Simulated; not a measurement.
**LaF2 in the CdI2-type structure**

Level of theory: DFT, PBE, scalar-relativistic, no spin polarisation; plane waves to 420 eV with PAW datasets, Γ-centred 10×10×6 mesh, 0.05 eV Gaussian smearing. The datasets are the program's generated set soft_2.

```
La F
1.0
     3.65141    0.00000    0.00000
    -1.82570    3.16221    0.00000
     0.00000    0.00000    5.60275
La F
1 2
Direct
  0.00000 0.00000 0.00000
  0.33333 0.66667 0.24012
  0.66667 0.33333 0.75988
```

The start was a prototype's sites filled with these elements, not a measured cell.

The geometry was relaxed with PBE and stays fixed; the gap of the first row includes a band path, the others are on their meshes. A negative pressure means that the level wants a smaller cell.

| level | k-mesh | gap (eV) | P (GPa) | f electrons (Löwdin) | rough cost (core-min) |
| --- | --- | --- | --- | --- | --- |
| PBE | 10×10×6 | metal | 0.0 | 0.28 | – |

Question: What do the gap and the pressure become under PBE with spin–orbit coupling (10×10×6)?

Answer: Gap zero (metallic), pressure 0.0 GPa; cost roughly 50 core-seconds.

Question: Give the gap and the pressure for r²SCAN (10×10×6, 500 eV).

Answer: Gap zero (metallic), pressure -1.1 GPa; cost about 14 core-seconds.

Question: And under PBEsol (10×10×6): gap, pressure?

Answer: Gap zero (metallic), pressure -2.8 GPa; cost about 5 core-seconds.

Question: Give the gap and the pressure for LDA (10×10×6).

Answer: Gap zero (metallic), pressure -5.1 GPa; cost of the order of 5 core-seconds.

**Why the levels differ.**

The pressures rise from LDA over PBEsol to PBE. The gradient terms favour an uneven density and so weaken the binding; PBEsol's are smaller than PBE's, and LDA has none.

The cell is a metal with an odd number of electrons, and spin polarisation wasn't tried.

Pressures are a third of the stress tensor's trace; costs are rough, on shared cores (Arm Neoverse V2).
